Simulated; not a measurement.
Method: DFT PBE, scalar-relativistic, plane waves, PAW, and for the lanthanide a 4f-in-core norm-conserving potential. All cells share a 770 eV cutoff and Γ-centred k meshes spaced at most about 0.3 Å⁻¹ (about 0.25 or finer for metals, 2π included). No spin polarisation.

These are static total energies at zero pressure.

Two relaxed structures of Sr4Er:

A.

Space group Pm-3m (No. 221). a = 6.399 Å, b = 6.399 Å, c = 6.399 Å, α = 90.00°, β = 90.00°, γ = 90.00°
```tsv
atom	site	symmetry	x	y	z
Sr	1b	m-3m	0.5000	0.5000	0.5000
Sr	3c	4/mm.m	0.0000	0.5000	0.5000
Er	1a	m-3m	0.0000	0.0000	0.0000
```

B.

Space group P-43m (No. 215). a = 6.568 Å, b = 6.568 Å, c = 6.568 Å, α = 90.00°, β = 90.00°, γ = 90.00°
| atom | site | symmetry | x | y | z |
| --- | --- | --- | --- | --- | --- |
| Sr | 4e | .3m | 0.2901 | 0.2901 | 0.2901 |
| Er | 1a | -43m | 0.0000 | 0.0000 | 0.0000 |

Question: Which form is favoured at zero pressure, and by what margin per atom?

Answer: B is lower, by 221 meV/atom. A has space group Pm-3m (No. 221), 52.4 Å³/atom and no gap on its mesh; B has space group P-43m (No. 215), 56.7 Å³/atom and no gap. Counting all near atoms (those within 1.25 times the shortest distance at each site; a plus sign parts nearer from farther groups; a slash parts the counts of unlike sites), A has Sr 2/6, Er 12+8 and B has Sr 1+3, Er 4. The lower one is the more open, so pressure narrows the difference. Even the lower one lies +0.74 eV/atom against the reference forms of the elements (uncorrected), so neither is stable at this level. Both come from invented guesses. The lowest form computed isn't among them: it has space group R-3m (No. 166), 56.7 Å³/atom and lies 145 meV/atom below the best shown.

Cells relaxed within their symmetry can be saddle points. Some types were kept out of the candidates beforehand, so the set may lack a known form.

The lanthanide is trivalent by construction, without f bands, f moments or other valences.
